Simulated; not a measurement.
## CsCl-type LaAs

The computed numbers are results of PBE, scalar-relativistic (no spin polarisation) in a plane-wave PAW code at 420 eV, 10×10×10 k-mesh, Gaussian smearing of 0.05 eV; PAW files: the program's generated set soft_2.

```xyz
2
Lattice="3.7450 0.0000 0.0000 0.0000 3.7450 0.0000 0.0000 0.0000 3.7450" Properties=species:S:1:pos:R:3 pbc="T T T"
La    0.0000    0.0000    0.0000
As    1.8725    1.8725    1.8725
```

This is a trial structure; measured cells of the compound in the Crystallography Open Database are in space group Fm-3m (rock salt).

Problem. Which orbitals carry the states at the Fermi level, and how many states are there?

Solution. Within 0.1 eV of it: As 4p 43 %, La 5d 42 %, La 4f 13 % (shares among the projected shells). The density of states at the Fermi level is about 0.77 states/eV per cell, averaged over 0.3 eV.

Density of states (tetrahedra, averaged over 0.3 eV; states/eV per cell of 2 atoms; energy in eV from the Fermi level):

```csv
E (eV),DOS
-4.30,0.0
-4.00,0.1
-3.70,0.5
-3.40,1.0
-3.10,1.7
-2.80,2.7
-2.50,1.7
-2.20,1.4
-1.90,1.6
-1.60,1.5
-1.30,1.4
-1.00,1.4
-0.70,1.7
-0.40,2.7
-0.10,0.8
0.20,1.0
0.50,1.4
0.80,2.1
1.10,1.3
1.40,1.3
1.70,5.7
2.00,15.4
2.30,20.0
2.60,4.9
2.90,3.7
3.20,3.2
3.50,1.9
3.80,2.1
4.10,1.7
```

Formal charges La³⁺, As³⁻ balance and leave closed shells on every ion, yet the run finds no gap: the anions' valence bands overlap the cations' empty bands by 0.4 eV on the mesh. A better functional would shrink the overlap, but with one this large it would likely leave a semimetal or metal.

Scalar-relativistic only: spin–orbit splittings of the heavy atoms' levels are missing. A displaced or strained copy of the relaxed cell lay 0.7 meV/atom lower, so on this mesh the structure isn't a minimum; in a metal a finer mesh can change so small a difference.

Of two timed runs behind this (PBE single point; inputs of 2 atoms), the shorter took 4.2 s of wall time and the longer 8.8 s, on 2 threads of Arm Neoverse V2. Launch command: `dft run input.yaml --threads 2 --pin off --max-ram 2662MiB --backend cpu --events-out ev --progress --plain --runs-dir out`. The hosts were shared, and the program was a development build.
